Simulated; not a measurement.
**ThCr2Si2-type SrCo2P2**

Computed with an electronic-structure code (plane waves, PAW, 420 eV cutoff): PBE, scalar-relativistic, collinear spin, 10×10×10 k-mesh, Gaussian smearing of 0.05 eV; PAW files: the program's generated set soft_2.

```
CELL_PARAMETERS angstrom
-1.89344 1.89344 5.79424
1.89344 -1.89344 5.79424
1.89344 1.89344 -5.79424
ATOMIC_POSITIONS crystal
Sr 0.00000 0.00000 0.00000
Co 0.75000 0.25000 0.50000
Co 0.25000 0.75000 0.50000
P 0.34883 0.34883 0.00000
P 0.65117 0.65117 0.00000
```

The start was a prototype's sites filled with these elements; the Crystallography Open Database holds the compound in this structure.

Magnetic state: ferromagnetic, site spin moments Co 0.39 μB.

The run above is the reference. The same cell was run again with other input settings; several of them aren't fit for production, so the rows show the settings' effect and aren't properties of the material.

```tsv
keys changed	outcome	ΔE (meV/atom)	P (GPa)	gap on the mesh (eV)	cell moment (μB)	largest force component (eV/Å)	SCF iterations	rough core-seconds	new warnings
none (reference)	converged	0.0	0.0	metal	0.79	0.001	–	–	–
basis.xc_grid: 3; scf.convergence.dr2_threshold: 0.0001; hamiltonian.xc: "pbe" → "lda"	converged	–	-8.3	metal	0.68	0.477	10	12	force scf threshold loose; stress scf threshold loose
hamiltonian.xc: "pbe" → "r2scan"; kpoints.mp_grid.grid: [10, 10, 10] → [12, 12, 12]	converged	–	-2.1	metal	1.04	0.537	23	60	cutoff below recommended
scf.algorithm: "direct_min"; basis.ecutwfc: 420 → "44.1 Ry"	converged	-1.5	0.0	metal	0.79	0.000	14	150	–
basis.ecutwfc: 420 → "22.0 Ry"	converged	254.5	0.0	metal	0.81	0.051	13	9	cutoff below recommended
basis.ecutwfc: 420 → "400 eV"	converged	0.7	0.0	metal	0.79	0.002	14	18	cutoff below recommended
```

ΔE is the energy with the smearing extrapolated to zero. It is left out where the change alters the Hamiltonian or the spin treatment. The varied runs start from atomic densities (corrected by the program's trained start where that serves), with the default search for lower states unless a row changes it, while the reference went on from a saved state, so a magnet may end in another state whatever the setting.

**Question.** What happens with these changes: scf.convergence.dr2_threshold: 0.0001; scf.lower_state_search: "off"; scf.eigensolver.kind: "davidson"; basis.precision: "f64"?

**Answer.** outcome converged, ΔE (meV/atom) 0.0, P (GPa) 0.0, gap on the mesh (eV) metal, cell moment (μB) 0.79, largest force component (eV/Å) 0.002, SCF iterations 14, rough core-seconds 25, new warnings force scf threshold loose; stress scf threshold loose.

**Question.** What happens with these changes: hamiltonian.hubbard: {"sites": [{"species": "Co", "l": "d", "u_eff": 1.0}], "double_counting": "amf"}?

**Answer.** outcome converged, P (GPa) 0.1, gap on the mesh (eV) metal, cell moment (μB) 0.79, largest force component (eV/Å) 0.045, SCF iterations 18, rough core-seconds 19, new warnings filled band counts differ across k points.

2 further runs (cut off, refused for memory, with changed atoms or starts, or in doubt) are left out.

Of the reference: The run wasn't fully tested for a lower electronic state. Site moments are of spin, integrated over atomic spheres.

Hardware for the timed runs behind this: 4 threads of AMD EPYC 9R45 (Zen 5). The hosts were shared, and the program was a development build.
